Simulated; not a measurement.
# GeSe2: a single-point run

Aim: a sound single-point run of GeSe2. The structure is shown as the input types it. The cell is built on a prototype (CdI2 type) and needn't be the phase found in nature.

Program: an electronic-structure code. Level of theory: density functional or hybrid calculation with the settings of its input, plane waves. These are calculated values, not measurements.

2 further runs of the same task are left out: 2 that didn't finish.

## (1) The system as given

The structure is trigonal, space group P-3m1 (No. 164). Conventional cell: a = 3.598 Å, b = 3.598 Å, c = 6.146 Å, α = 90.00°, β = 90.00°, γ = 120.00°. Around Ge (site symmetry -3m) lie 6 Se at 2.56 Å. Se (site symmetry 3m) has 3 Ge at 2.56 Å as nearest neighbours.

Coordinates:

```xyz
3
Lattice="3.5983 0.0000 0.0000 -1.7992 3.1162 0.0000 0.0000 0.0000 6.1462" Properties=species:S:1:pos:R:3 pbc="T T T"
Ge    0.0000    0.0000    0.0000
Se    0.0000    2.0775    1.4897
Se    1.7992    1.0387    4.6565
```

## (2) The run

input.yaml

```yaml
crystal:
  lattice:
    - [3.5983186786, 0.0, 0.0]
    - [-1.7991593393, 3.1162353866, 0.0]
    - [0.0, 0.0, 6.1461566117]
  atoms:
    - { symbol: Ge, position: [0.0, 0.0, 0.0] }
    - { symbol: Se, position: [0.3333333333, 0.6666666667, 0.2423790611] }
    - { symbol: Se, position: [0.6666666667, 0.3333333333, 0.7576209389] }
kpoints:
  mp_grid: { grid: [6, 6, 4] }
hamiltonian:
  xc: r2scan
scf:
  occupations: { method: methfessel_paxton, width: 1.5 }
  n_extra_bands: 4
output:
  forces: true
  stress: true
  eigenvalues: true
```

On the command line:

```
> dft run input.yaml --threads 4 --pin off --max-ram 3686MiB --backend cpu --events-out ev --progress --plain --runs-dir out
```

What happens when this is run?

The program finished normally. That alone doesn't make the input a sound one.

In the input, scf.occupations.width is 1.5. A smearing this wide moves electrons out of filled levels into empty ones.

Run again and compare: set scf.occupations.width to 0.2.

Cost: of two timed runs behind this (inputs of 3 atoms), the shorter took 6.5 s of wall time and the longer 7.4 s, on 4 threads (processor not recorded). The program was a development build.
